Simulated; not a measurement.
Method: DFT PBE, scalar-relativistic, plane waves, PAW. Cutoff 420 eV, Γ-centred meshes of about 0.25 Å⁻¹ or finer for metals and 0.3 Å⁻¹ for insulators (2π included), Gaussian smearing. No spin polarisation.

A search over trial structures of K4TeBr2 gave this relaxed cell.

```
K Te Br
1.0
     3.14154   -8.58124    0.00000
     3.14154    8.58124    0.00000
     0.00000    0.00000    5.92107
K Te Br
4 1 2
Cartesian
  3.1415 -6.4620 2.9605
  3.1415 6.4620 2.9605
  3.1415 -1.8356 0.0000
  3.1415 1.8356 0.0000
  0.0000 0.0000 0.0000
  3.1415 -3.0181 2.9605
  3.1415 3.0181 2.9605
```

Question: Does it survive phonon and random-displacement tests?

Answer: As far as tested, yes. The phonons at Γ show no imaginary mode. After random moves of the atoms it relaxes back. Other q points weren't tested. The optical modes at Γ run from 13 to 141 cm⁻¹ without the long-range field that lifts LO modes in polar insulators. Around K on its first site lie 3 Br at 3.27–3.44 Å and 2 Te at 3.64 Å; K on its second site is surrounded by 2 Br at 3.19 Å, 2 Te at 3.64 Å and 1 K at 3.67 Å; around Te lie 8 K at 3.64 Å; around Br lie 5 K at 3.19–3.44 Å and 2 Br at 4.04 Å.

Spin–orbit coupling, which can matter for Te, is left out.

Wall time of the runs, where recorded: PBE cell relaxation (7 atoms), 2.4 min on one thread; PBE phonon run, 11 min on 3 threads. They ran on Intel Xeon Platinum 8488C (Sapphire Rapids). Each time covers all that its run computed. The hosts were shared, and the program was a development build.
